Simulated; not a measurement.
## Replacing Th in ThSi

Method: PBEsol, scalar-relativistic; spin polarisation where moments were expected; PAW, Gaussian smearing of 0.05 eV.

ThSi was relaxed to zero pressure in the rocksalt structure, built from a prototype.

The structure is cubic, space group Fm-3m (No. 225). The conventional cell has a = 5.967 Å, b = 5.967 Å, c = 5.967 Å, α = 90.00°, β = 90.00°, γ = 90.00°. Around Th (site symmetry m-3m) lie 6 Si at 2.98 Å. Si (site symmetry m-3m) has 6 Th at 2.98 Å as nearest neighbours. Neighbours are those within 15 % of a site's shortest distance, so a longer bond may be listed from one end only.

Results for ThSi: a (Å) 5.967, V (Å³/atom) 26.56, shortest unlike bond (Å) 2.98, gap (eV) semimetal (overlap 0.3), B0 (GPa) 94, E_f (eV/atom) -0.59.

Problem. All Th is replaced by Ac and the cell relaxed again in the same space group. What comes out?

Solution. AcSi: a (Å) 6.376, V (Å³/atom) 32.40, shortest unlike bond (Å) 3.19, gap (eV) metal, E_f (eV/atom) -0.26.

The volume changes by +22.0 %, or +6.9 % in mean length, and the shortest unlike bond by 0.21 Å. The formation energy moves by 0.33 eV/atom, so ThSi is the more strongly bound against its own elements. Th has the higher nuclear charge in the same period and gives more electrons to the bonding (4 for Th, 3 for Ac), so its cell is the smaller.

Cutoffs: 420 eV for ThSi, 600 eV for AcSi. Whether ThSi and AcSi form in this structure isn't claimed. Spin–orbit coupling is left out, which matters for the heaviest elements here. All functionals run on datasets generated with PBE. Semimetal marks a closed-shell electron count whose filled and empty bands touch or overlap (in eV, over the k-mesh); semilocal functionals overstate such overlaps, so the smaller ones may in fact be gaps. In AcSi the metal gives fewer electrons than the anions want; such holes in the anion p band tend to pair the anions or to polarise, which a symmetric cell run without spin polarisation may not show, so these metals and their energies are less sure. E_f is the formation energy from the elements run alike, at 0 K, without zero-point energy; it is good to about 0.01 eV/atom as a calculation.

All runs used the PAW datasets of the set soft_2.

Timing: 6 of the runs behind this (PBEsol single point; inputs of 2 atoms) took 0.61 to 4.1 s of wall time each (median 0.62 s), on 4 threads of Arm Neoverse V2 (where recorded). Launch command of the longest: `dft run input.yaml --threads 4 --pin off --max-ram 4096MiB --backend cpu --events-out ev --progress --plain --runs-dir out`. Some hosts were shared with other jobs. The program was a development build.
